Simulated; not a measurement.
NbW: convergence with scf exx energy threshold

Input of the first run (scf exx energy threshold 0.01); the others differ in this setting and in those tied to it:

File input.yaml:

```yaml
crystal:
  lattice:
    - [0.0, 2.67328356, 2.67328356]
    - [2.67328356, 0.0, 2.67328356]
    - [2.67328356, 2.67328356, 0.0]
  atoms:
    - { symbol: Nb, position: [0.0, 0.0, 0.0] }
    - { symbol: W, position: [0.5, 0.5, 0.5] }
hamiltonian:
  xc: pbe0
  pseudopotentials: { kind: paw }
kpoints:
  mp_grid: { grid: [5, 5, 5] }
scf:
  occupations: { method: fermi_dirac, width: 0.05 }
  exx: { energy_threshold: 0.01 }
output:
  forces: true
  stress: true
  eigenvalues: true
```

Potentials or basis: built-in PAW.

Command:

```sh
$ dft run input.yaml --threads 2 --pin off --max-ram 5632MiB --backend cpu --events-out ev --progress --plain --runs-dir out
```

The cell was built by a generator and needn't be a form met in nature.

Hardware: 2 threads of Intel(R) Xeon(R) Platinum 8488C (Sapphire Rapids), with other jobs on the host.

```csv
scf exx energy threshold,"energy less the tightest run, at zero smearing (meV/atom)",SCF cycles,CPU time (s),peak memory (GiB)
0.01,0.00,27,23,0.93
0.001,0.00,27,22,0.92
0.0001,0.00,27,22,0.92
1e-05,0.00,27,22,0.93
1e-06,0.00,29,24,0.93
1e-07,0.00,31,24,0.93
```

Against the tightest run, the energy stays within 1 meV/atom from 0.01 on. The tightest run that finished is the yardstick and may itself not be fully converged.

Caveat, for the tightest run too: the k mesh is coarse (spacing up to 0.41 Å⁻¹), so the values aren't converged, least of all with exact exchange. The run has no spin-orbit coupling, so splittings on W are missing.
